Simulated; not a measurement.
All numbers below come from DFT PBE, scalar-relativistic, plane waves, PAW. Cutoff 420 eV, Γ-centred meshes of about 0.25 Å⁻¹ or finer for metals and 0.3 Å⁻¹ for insulators (2π included), Gaussian smearing. No spin polarisation.

Temperature and zero-point effects are left out.

Two forms of Hf2TaN4 were relaxed alike.

A.

```
Hf Ta N
1.0
     3.46008    0.00000    0.00000
    -1.73004    2.99652    0.00000
     0.00000    0.00000    8.95488
Hf Ta N
2 1 4
Cartesian
  1.7300 0.9988 3.4464
  0.0000 1.9977 0.3656
  0.0000 0.0000 6.4895
  0.0000 1.9977 6.7797
  0.0000 1.9977 2.4320
  0.0000 0.0000 4.5207
  0.0000 0.0000 8.8126
```

B.

```
Hf Ta N
1.0
     3.23087   -4.39470    0.00000
     3.23087    4.39470    0.00000
     0.00000    0.00000    3.15086
Hf Ta N
2 1 4
Direct
  0.50000 0.00000 0.50000
  0.00000 0.50000 0.50000
  0.00000 0.00000 0.00000
  0.24328 0.75672 0.00000
  0.75672 0.24328 0.00000
  0.21679 0.21679 0.50000
  0.78321 0.78321 0.50000
```

Question: Which is lower in energy, and by how much?

Answer: B is lower, by 26 meV/atom. A has space group P3m1 (No. 156), 13.3 Å³/atom and no gap on its mesh; B has space group Cmmm (No. 65), 12.8 Å³/atom and no gap. Counting N atoms around Hf and Ta (those within 1.25 times the shortest such distance or 1.15 times the sum of covalent radii; a plus sign parts nearer from farther groups; a slash parts the counts of unlike sites), A has Hf 4+1/6, Ta 4+1 and B has Hf 6, Ta 6. The denser one is the lower, and pressure would at first widen the difference. In A, Hf on its first site has 6 N at 2.24–2.27 Å, 6 Hf at 3.46 Å and 3 Ta at 3.64 Å; Ta is surrounded by 4 N at 1.97–2.02 Å, 1 N at 2.32 Å, 6 Ta at 3.46 Å and 6 Hf at 3.46–3.64 Å; N on its first site is surrounded by 3 Ta at 2.02 Å and 1 Hf at 2.54 Å; 4 more sites not described. In B, Hf has 6 N at 2.21–2.26 Å, 4 Ta at 3.15 Å and 4 Hf at 3.15–3.23 Å; around Ta lie 6 N at 2.11–2.14 Å, 8 Hf at 3.15 Å and 2 Ta at 3.15 Å; N on a site of symmetry m2m has 1 Ta at 2.14 Å and 4 Hf at 2.26 Å; 1 more site not described. Both come from trial cells of a structure search, whose lowest cell (C2/m, 12.6 Å³/atom) lies 59 meV/atom below the lower of the two.

The k mesh leaves some 4 meV/atom of noise in the energy of each metallic cell. These runs have no spin–orbit coupling, which can matter for Hf and Ta. Trial moments fell under 0.15 μB along the way in P3m1 and Cmmm; another start might hold them. With atoms moved at random, B came back. A had no clear such test and can be a saddle point. Some types were kept out of the candidates beforehand, so the set may lack a known form.

Wall times with 7 atoms in the input, where recorded: PBE single point (4 runs), 23 to 29 s each; PBE cell relaxation (3 runs), 2.4 to 5.8 min each. They ran on one thread of Intel Xeon at 2.7 GHz. Launch command: `dft run input.yaml --threads 1 --pin off --max-ram 2560MiB --backend cpu --events-out ev --progress --plain --runs-dir out`. The times give a sense of scale, and aren't a controlled comparison. The hosts were shared with other jobs. The program was a development build.
